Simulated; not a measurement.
Suppose Mg5Te3 takes space group Pm-3m (No. 221), with Mg on 3c, 1a and 1b; Te on 3d.

These are results of DFT PBE, scalar-relativistic, plane waves, PAW, not measurements. Cutoff 420 eV, Γ-centred mesh, Gaussian smearing, no spin polarisation.

The zero of energy is the elements' standard structures at the same level; no fitted shifts are applied.

**Question.** Give the relaxed lattice parameters and positions.

**Answer.**

Space group Pm-3m (No. 221). a = 6.023 Å, b = 6.023 Å, c = 6.023 Å, α = 90.00°, β = 90.00°, γ = 90.00°
| atom | site | symmetry | x | y | z |
| --- | --- | --- | --- | --- | --- |
| Mg | 3c | 4/mm.m | 0.0000 | 0.5000 | 0.5000 |
| Mg | 1a | m-3m | 0.0000 | 0.0000 | 0.0000 |
| Mg | 1b | m-3m | 0.5000 | 0.5000 | 0.5000 |
| Te | 3d | 4/mm.m | 0.5000 | 0.0000 | 0.0000 |

Around Mg on a site of symmetry 4/mmm lie 2 Mg at 3.01 Å and 4 Te at 3.01 Å; Mg on a site of symmetry m-3m has 6 Te at 3.01 Å; Mg on a second site of symmetry m-3m has 6 Mg at 3.01 Å; Te is surrounded by 6 Mg at 3.01 Å.

**Question.** Where does its energy lie, and is it a metal?

**Answer.** The energy over the elements is −0.37 eV/atom and the gap on the 6×6×6 mesh of the 8-atom cell is 0 eV (a metal).

The last run used Gaussian smearing of 0.10 eV. Spin–orbit coupling, which can matter for Te, is left out. The reference form of Te is held partly by dispersion forces, which this level lacks. A structure relaxed within its symmetry needn't be a true minimum. Another cell of the same search, in R3m, lies 16 meV/atom lower, so this cell isn't the stable form at this level.

Time and hardware: 3 of the runs behind this (PBE cell relaxation; inputs of 8 atoms) took 12 s to 4.5 min of wall time each, on one thread of Intel Xeon Platinum 8259CL (Skylake/Cascade Lake). Launch command: `dft run input.yaml --threads 1 --pin off --max-ram 2560MiB --backend cpu --events-out ev --progress --plain --runs-dir out`. The hosts were shared, so the times are rough. The program was a development build.
